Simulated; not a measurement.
# ZrO₂: ¹⁷O NMR of the central transition

Cell: a COD entry, ions relaxed with PBE at fixed cell.

Space group Pca2_1 (No. 29); a = 5.2600, b = 5.0680, c = 5.0770 Å.

| site | Wyckoff | site symmetry | x | y | z |
| --- | --- | --- | --- | --- | --- |
| Zr | 4a | 1 | 0.9690 | 0.7329 | 0.7535 |
| O5 | 4a | 1 | 0.6315 | 0.9287 | 0.8894 |
| O9 | 4a | 1 | 0.7672 | 0.4610 | 0.0011 |

One atom of each set is listed.

The numbers come from a DFT calculation (r2SCAN, plane waves and PAW, scalar-relativistic, 500 eV cutoff, Γ-centred 4×5×5 k-points, Fermi–Dirac smearing 0.02 eV).

¹⁷O has I = 5/2 and Q = -25.58 mb (Pyykkö 2018); at 16.4 T its Larmor frequency is ν₀ = 94.7 MHz. Only the quadrupole interaction is simulated: positions count from each site's isotropic chemical shift, and J coupling is left out, as are shift anisotropy and dipolar coupling, which fast spinning averages.

Simulated pattern of one O site (fast magic-angle spinning, Gaussian broadening 0.01 kHz):

(offset (kHz), height): (-0.4685, 0), (-0.4527, 1), (-0.4370, 7), (-0.4212, 8), (-0.4054, 8), (-0.3897, 10), (-0.3739, 20), (-0.3581, 22), (-0.3424, 24), (-0.3266, 25), (-0.3108, 27), (-0.2951, 29), (-0.2793, 32), (-0.2635, 36), (-0.2478, 61), (-0.2320, 100), (-0.2162, 74), (-0.2005, 68), (-0.1847, 71), (-0.1689, 86), (-0.1532, 74), (-0.1374, 58), (-0.1216, 51), (-0.1059, 46), (-0.0901, 42), (-0.0743, 39), (-0.0586, 36), (-0.0428, 34), (-0.0271, 33), (-0.0113, 24), (0.0045, 1), (0.0202, 0)

Question: Which |C_Q| and η does the pattern imply?

Answer: The pattern spans 0.438 kHz before broadening and its centre of gravity is at -0.190 kHz, which fixes P_Q; the places of the horns and steps fix η. That gives P_Q = 1.73 MHz, |C_Q| = 1.62 MHz and η = 0.66, the values that the calculation gives site O5 (3 Zr at 2.04–2.16 Å; also 1 Zr at 3.28 Å). The other sites have |C_Q| = 1.37 MHz. The sign of C_Q can't be read from the pattern.

Without spin–orbit coupling (the program notes it for Zr) the gradients can shift by some per cent, and by up to a factor of two, as the program warns.

The run behind this (12 atoms in its input) took 71 s (wall time) on one thread of Arm Neoverse V1. The command was `dft run input.yaml --threads 1 --pin off --max-ram 2560MiB --backend cpu --events-out ev --progress --plain --runs-dir out`. The host was shared, and the program was a development build.
